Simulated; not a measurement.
Computed with DFT PBE, scalar-relativistic, plane waves, PAW. Cutoff 420 eV, Γ-centred meshes of about 0.25 Å⁻¹ or finer for metals and 0.3 Å⁻¹ for insulators (2π included), Gaussian smearing. No spin polarisation.

Relaxed structures of MgRe, with energies over the first row. Coordination counts all near atoms (those within 1.25 times the shortest distance at each site; a plus sign parts nearer from farther groups).

```
#                    form         sites  V (Å³/atom)    coordination  ΔE (meV/atom)
1  NaTl (B32) type, Fd-3m  Mg 8a; Re 8b         15.6  Mg 8+6, Re 8+6              0
2                    Pmmm  Mg 1g; Re 1a         17.2      Mg 8, Re 8            591
```

A further structure, relaxed alike:

```cif
data_structure
_symmetry_space_group_name_H-M 'P 1'
_symmetry_Int_Tables_number 1
_cell_length_a 2.8012
_cell_length_b 2.8012
_cell_length_c 4.7268
_cell_angle_alpha 90.000
_cell_angle_beta 90.000
_cell_angle_gamma 120.000
_cell_volume 32.12
loop_
_atom_site_label
_atom_site_type_symbol
_atom_site_fract_x
_atom_site_fract_y
_atom_site_fract_z
_atom_site_occupancy
Mg1 Mg 0.00000 0.00000 0.00000 1
Re1 Re 0.33333 0.66667 0.50000 1
```

Problem. Place it among the others.

Solution. It falls between rows 1 and 2, 208 meV/atom above row 1, with space group P-6m2 (No. 187) and 16.1 Å³/atom. Counting all near atoms, this cell has Mg 12, Re 12 and row 1 has Mg 8+6, Re 8+6. Around Mg lie 6 Mg at 2.80 Å and 6 Re at 2.86 Å; around Re lie 6 Re at 2.80 Å and 6 Mg at 2.86 Å.

Even the lowest cell shown lies +0.16 eV/atom against the elements' standard structures at this level. These runs have no spin–orbit coupling, which can matter for Re. Trial moments fell under 0.15 μB along the way in Fd-3m, P-6m2 and Pmmm; another start might hold them. With atoms moved at random, row 1 came back. Row 2 and the further cell had no clear such test and can be saddle points. Some structure types and database cells were kept out of the candidates from the start, so a known form may be missing.

Wall times, where recorded: PBE single point (3 runs, 2 to 4 atoms), 14 to 17 s each on one thread; PBE cell relaxation (3 runs, 2 to 4 atoms), 49 s to 2.9 min each on one thread; PBE phonon run, 4.9 min on 3 threads. They ran on Intel Xeon at 2.5 GHz (Skylake/Cascade Lake). Launch command of the longest: `dft run input.yaml --threads 3 --pin off --max-ram 7680MiB --backend cpu --events-out ev --progress --plain --runs-dir out`. Each time covers all that its run computed. The hosts were shared, and the program was a development build.
